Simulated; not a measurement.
The elements of this relaxed trial crystal are hidden behind letters.

```
lattice vectors (Å)
   3.5415    0.0000    0.0000
   0.0000    3.5415    0.0000
   0.0000    0.0000    7.9571
fractional positions
X 0.0000 0.0000 0.0000
Z 0.5000 0.5000 0.5000
Q 0.0000 0.0000 0.6368
Q 0.5000 0.5000 0.2319
Q 0.5000 0.5000 0.7681
Q 0.0000 0.0000 0.3632
```

These are results of DFT PBE, scalar-relativistic, plane waves, PAW, and for the lanthanide a 4f-in-core norm-conserving potential, in the program, not measurements. Settings of the last relaxation (6-atom cell): 690 eV, 8×8×4 k points, Gaussian smearing of 0.02 eV, no spin polarisation.

| Item | Value |
| --- | --- |
| Space group | P4/mmm (No. 123) |
| Conventional cell | a = 3.542 Å, c = 7.957 Å |
| Volume per atom | 16.63 Å³ |
| Density | 6.12 g/cm³ |
| Energy over the elements | −3.117 eV/atom |
| Gap on the 8×8×4 mesh of the 6-atom cell | 2.33 eV |

Energies are uncorrected and count from the elements' standard states at the same level.

Task: X is an s-block element of period 6, Z is a lanthanide and Q is a p-block element of period 2. Which elements are they?

Result: X = Cs, Z = Tb, Q = F, so the formula is CsTbF4. Density times volume gives a mean mass of 6.12 × 16.63/1.6605 = 61.3 u per atom, and this set has 61.3 u. Around Cs lie 2 F at 2.89 Å, 8 F at 3.11 Å and 4 Cs at 3.54 Å; around Tb lie 2 F at 2.13 Å and 8 F at 2.73 Å; around F on its first site lie 1 F at 2.18 Å, 4 F at 2.71 Å, 4 Tb at 2.73 Å and 1 Cs at 2.89 Å; 1 more site not described. Other sets within the hints have nearly the same mass, so mass alone doesn't settle it; this one was computed.

Kohn–Sham gaps at this level usually fall short of measured ones. Symmetry constrained the relaxation, so the result can be a saddle point. Another cell of CsTbF4 relaxed alike, in Cmmm, lies 0.48 eV/atom lower, so this cell isn't the stable form at this level.

The lanthanide is trivalent by construction, without f bands, f moments or other valences. The reference runs of the other elements, and any phases without the lanthanide, used 420 eV, which shifts energies against them by under 10 meV/atom. The lanthanide's reference is the lowest of its hcp, dhcp and fcc cells.

Wall times with 6 atoms in the input, where recorded: PBE single point, 19 s; PBE cell relaxation (4 runs), 40 s to 3.4 min each. They ran on one thread of Intel Xeon at 2.5 GHz (Skylake/Cascade Lake). Launch command: `dft run input.yaml --threads 1 --pin off --max-ram 2560MiB --backend cpu --events-out ev --progress --plain --runs-dir out`. Each time covers all that its run computed. The hosts were shared, and the program was a development build.
